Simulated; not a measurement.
Theory: DFT PBE, scalar-relativistic, plane waves, PAW. All cells share a 420 eV cutoff and Γ-centred k meshes spaced at most about 0.3 Å⁻¹ (about 0.25 or finer for metals, 2π included). Cells run with spin keep no moment; the others have no spin polarisation.

These are static total energies at zero pressure.

Two forms of ZnCu2Br3 were relaxed alike.

A.

```yaml
crystal:
  lattice:
    - [3.88498, 0.00000, 0.00000]
    - [-1.94249, 3.36449, 0.00000]
    - [0.00000, 0.00000, 9.76522]
  atoms:
    - { symbol: Zn, position: [0.00000, 0.00000, 0.00000] }
    - { symbol: Cu, position: [0.33333, 0.66667, 0.66208] }
    - { symbol: Cu, position: [0.66667, 0.33333, 0.33792] }
    - { symbol: Br, position: [0.00000, 0.00000, 0.50000] }
    - { symbol: Br, position: [0.33333, 0.66667, 0.19133] }
    - { symbol: Br, position: [0.66667, 0.33333, 0.80867] }
```

B.

```yaml
crystal:
  lattice:
    - [-2.45429, 2.45429, 6.48890]
    - [2.45429, -2.45429, 6.48890]
    - [2.45429, 2.45429, -6.48890]
  atoms:
    - { symbol: Zn, position: [0.00000, 0.00000, 0.00000] }
    - { symbol: Cu, position: [0.69271, 0.69271, 0.00000] }
    - { symbol: Cu, position: [0.30729, 0.30729, 0.00000] }
    - { symbol: Br, position: [0.75000, 0.25000, 0.50000] }
    - { symbol: Br, position: [0.50000, 0.50000, 0.00000] }
    - { symbol: Br, position: [0.25000, 0.75000, 0.50000] }
```

Question: Which form is favoured at zero pressure, and by what margin per atom?

Answer: A is lower, by 49 meV/atom. A has Zn and Cu ordered on rock salt sites, space group P-3m1 (No. 164), 21.3 Å³/atom and no gap on its mesh; B has space group I4/mmm (No. 139), 26.1 Å³/atom and no gap. Counting Br atoms around Cu and Zn (those within 1.25 times the shortest such distance or 1.15 times the sum of covalent radii; a plus sign parts nearer from farther groups; the shortest distance is added where it is long for a bond), A has Zn 6 from 2.9 Å, Cu 6 and B has Zn 4+8 from 3.5 Å, Cu 5. The denser one is the lower, and pressure would at first widen the difference. Both come from invented guesses. The lowest form computed isn't among them: it has space group P-62m (No. 189), 28.6 Å³/atom and lies 44 meV/atom below the best shown.

In such compounds of Cu a zero gap at this level may well be an artefact, since no Hubbard U is applied. In P-3m1 an odd number of electrons in the primitive cell allows no gap without spin; a larger cell or a magnetic state could open one. A magnetic state wasn't ruled out in cells without spin, among them P-3m1. Cells relaxed within their symmetry can be saddle points. Some structure types and database cells were kept out of the candidates from the start, so a known form may be missing.
